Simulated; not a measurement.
All numbers below come from DFT PBE, scalar-relativistic, plane waves, PAW. All cells share a 420 eV cutoff and Γ-centred k meshes spaced at most about 0.3 Å⁻¹ (2π included). No spin polarisation.

Each guess is relaxed in cell and atoms at zero pressure, on a coarse mesh first where it starts far from rest and then on a converged one. The steps can't lower the symmetry of the start, but it can rise. Energies are static (0 K, no zero-point motion).

Two unrelaxed guesses for MgZn5S6:

A.

```yaml
crystal:
  lattice:
    - [3.79531, 0.00000, 0.00000]
    - [-1.89765, 3.28683, 0.00000]
    - [0.00000, 0.00000, 18.59312]
  atoms:
    - { symbol: Mg, position: [0.00000, 0.00000, 0.00000] }
    - { symbol: Zn, position: [0.66667, 0.33333, 0.66667] }
    - { symbol: Zn, position: [0.00000, 0.00000, 0.50000] }
    - { symbol: Zn, position: [0.33333, 0.66667, 0.33333] }
    - { symbol: Zn, position: [0.66667, 0.33333, 0.16667] }
    - { symbol: Zn, position: [0.33333, 0.66667, 0.83333] }
    - { symbol: S, position: [0.33333, 0.66667, 0.58333] }
    - { symbol: S, position: [0.66667, 0.33333, 0.41667] }
    - { symbol: S, position: [0.00000, 0.00000, 0.25000] }
    - { symbol: S, position: [0.33333, 0.66667, 0.08333] }
    - { symbol: S, position: [0.66667, 0.33333, 0.91667] }
    - { symbol: S, position: [0.00000, 0.00000, 0.75000] }
```

B.

```yaml
crystal:
  lattice:
    - [3.79428, 0.00000, 0.00000]
    - [-1.89714, 3.28595, 0.00000]
    - [0.00000, 0.00000, 18.60313]
  atoms:
    - { symbol: Mg, position: [0.33333, 0.66667, 0.16667] }
    - { symbol: Zn, position: [0.00000, 0.00000, 0.00000] }
    - { symbol: Zn, position: [0.00000, 0.00000, 0.50000] }
    - { symbol: Zn, position: [0.66667, 0.33333, 0.66667] }
    - { symbol: Zn, position: [0.66667, 0.33333, 0.33333] }
    - { symbol: Zn, position: [0.33333, 0.66667, 0.83333] }
    - { symbol: S, position: [0.00000, 0.00000, 0.12500] }
    - { symbol: S, position: [0.00000, 0.00000, 0.62500] }
    - { symbol: S, position: [0.33333, 0.66667, 0.29167] }
    - { symbol: S, position: [0.66667, 0.33333, 0.79167] }
    - { symbol: S, position: [0.66667, 0.33333, 0.45833] }
    - { symbol: S, position: [0.33333, 0.66667, 0.95833] }
```

Task: Where do they end, and which end is lower?

Result: B ends lower, by 263 meV/atom. A: P-3m1 at 19.3 Å³/atom → P-3m1 at 16.8 Å³/atom; B: P3m1 at 19.3 Å³/atom → P3m1 at 20.6 Å³/atom. Counting S atoms around Mg and Zn (those within 1.25 times the shortest such distance or 1.15 times the sum of covalent radii, 1.27 where that leaves under three), the end of A has Mg 6, Zn 6 and the end of B has Mg 4, Zn 4. End of A. Conventional cell: a = 3.627 Å, c = 17.736 Å. Mg has 6 S at 2.60 Å; around Zn on a site of symmetry 3m lie 6 S at 2.56 Å; around S on its first site lie 6 Zn at 2.56 Å; 4 more sites not described. End of B. Conventional cell: a = 3.877 Å, c = 19.032 Å. Mg is surrounded by 4 S at 2.41–2.47 Å; Zn on its first site is surrounded by 4 S at 2.36–2.37 Å; around S on its first site lie 1 Zn at 2.36 Å and 3 Mg at 2.41 Å; 9 more sites not described.

Cells without such a test can be saddle points. Shaken at random and relaxed again, the end of B came back. Neither end is the lowest form computed: that has Mg and Zn ordered on wurtzite sites, space group P31m (No. 157) and lies 1 meV/atom below the better end. Some structure types and database cells were kept out of the candidates from the start, so a known form may be missing.
